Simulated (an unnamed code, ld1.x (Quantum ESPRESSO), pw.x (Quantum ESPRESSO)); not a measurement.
From atom to crystal: ultrasoft potential for zinc

* Element: zinc (Zn)
* Generator: ld1.x (Quantum ESPRESSO) 7.5
* Type: ultrasoft
* Functional: PBE
* Relativity: scalar-relativistic
* Frozen core: [Ne]
* Valence charge: 20
* Reference configuration: 3s2 3p6 3d10 4s1 4p0 (charge +1)
* Partial waves: 3s (bound): rcut 0.90, rcutus 1.05 bohr; 4s (bound): rcut 0.90, rcutus 1.05 bohr; 3p (bound): rcut 1.00, rcutus 1.30 bohr; 4p (bound, empty): rcut 1.00, rcutus 1.30 bohr; 3d (bound): rcut 1.45, rcutus 1.55 bohr; 3d channel at -0.9 Ry: rcut 1.45, rcutus 1.55 bohr
* Local potential: all-electron potential smoothed inside 1.30 bohr (lloc = -1)
* Core correction: Bessel-smoothed model core inside 0.85 bohr
* Augmentation charge: PSQ, inside the norm-conserving radii

Atomic tests: cutoffs needed: 70 Ry and 110 Ry (the cutoffs (Ry, on a coarse ladder) from which the occupation-weighted sum of valence levels, in a spherical-Bessel basis at the reference potential, stays within 10 and 1 mRy of its value at 400 Ry); ghost test: no extra level below or beside the all-electron valence levels (s, p, d, f tested) (spherical-Bessel basis up to 400 Ry, 20 bohr box); configuration tests: 1 of 7 tests not solved or not reliable.

Crystal test: fcc Zn in pw.x 7.5, no spin, 14³ k-points, Fermi–Dirac smearing 0.01 Ry, cutoffs 135/900 Ry. The reference is all-electron LAPW (unnamed code) with the same functional, mesh and smearing; V0 and B0 come from Birch–Murnaghan fits to the pressures at five volumes. Errors are pseudo minus all-electron; Δ is the rms difference of the E(V) curves that follow from these fits, minima aligned, over ±6 % about the mean V0. Mesh and smearing are coarse, so the numbers serve the comparison and aren't converged zero-temperature values; the lattice is a test structure that the element need not adopt.

All-electron: a0 = 3.931 Å (V0 = 15.18 Å³/atom), B0 = 69.9 GPa.

Question: How far does the potential miss the all-electron equation of state?

Answer: mean pressure error (GPa): +4.19. The pressure does not cross zero within the volumes sampled, so no fit is given. This is a poor potential for the solid. Atomic configuration tests: 1 of 7 tests not solved or not reliable.

```csv
V (Å³/atom),P all-electron (GPa),P pseudo (GPa)
14.479,3.75,9.04
14.860,1.59,6.23
15.241,-0.27,3.82
15.622,-1.85,1.75
16.003,-3.21,0.10
```

Question: At the middle volume, how do free energy and pressure move when the wave cutoff is lowered (ecutrho held at 900 Ry)?

Answer:

```csv
cutoff (Ry),shift of F (meV/atom),shift of P (GPa)
61,+371.4,-13.01
81,+43.6,-1.76
108,+10.5,-0.36
```

The run at the middle volume (104 k-points, 26 iterations) took about 3 min on one core of a shared host (Neoverse-V2, 96 threads, 371 GiB, load 33).
